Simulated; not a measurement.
## TiTe in the zincblende structure

The computed numbers are results of r²SCAN, scalar-relativistic (collinear spin) in a plane-wave PAW code at 500 eV, 10×10×10 k-mesh, Gaussian smearing of 0.05 eV. The datasets are the program's generated set soft_2.

```
Ti Te
1.0
     0.00000    3.24214    3.24214
     3.24214    0.00000    3.24214
     3.24214    3.24214    0.00000
Ti Te
1 1
Direct
  0.00000 0.00000 0.00000
  0.25000 0.25000 0.25000
```

This is a trial structure; measured cells of the compound in the Crystallography Open Database are in space group P63/mmc.

Magnetic state: ferromagnetic, site spin moments Ti 1.66; Te -0.06 μB.

Cell and atoms are those of this level's equilibrium.

The cell has space group F-43m (read at 0.01 Å). In it the stress is 0.02, 0.02, 0.02, 0.00, 0.00, 0.00 GPa and the largest force component 0.000 eV/Å. Each change below starts from this cell, without further relaxation. Stress is in GPa, positive in compression, in the order xx, yy, zz, yz, xz, xy; energies are counted from the cell above and are free energies with the smearing's entropy, which match forces and stress in a metal.

Q: One atom was moved along a Cartesian axis, and these forces appeared. Which atom, and about how far?
```tsv
atom	Fx (eV/Å)	Fy	Fz
Ti1	0.000	0.000	0.708
Te2	0.000	0.000	-0.707
```

A: Atom 2 (Te) is moved by 0.12 Å along z; the energy changes by 42.7 meV per cell. Moving the other atom the opposite way is the same thing.

Q: A single strain component, atoms carried along, gave the stress 0.04, 0.03, 0.03, 0.70, 0.00, 0.00. Which component, and about how large?

A: An engineering strain of -2 % in yz; the energy changes by 3.0 meV per cell.

 Scalar-relativistic only: spin–orbit splittings of the heavy atoms' levels are missing. The run wasn't fully tested for a lower electronic state. Site moments are of spin, integrated over atomic spheres. The moments were started parallel, and the real magnetic order may be another.

Time and hardware: 3 timed runs behind this (inputs of 2 atoms) took 69 to 93 s of wall time each, on 2 threads of Arm Neoverse V2. Launch command: `dft run input.yaml --threads 2 --pin off --max-ram 2662MiB --backend cpu --events-out ev --progress --plain --runs-dir out`. The hosts were shared, so the times are rough. The program was a development build.
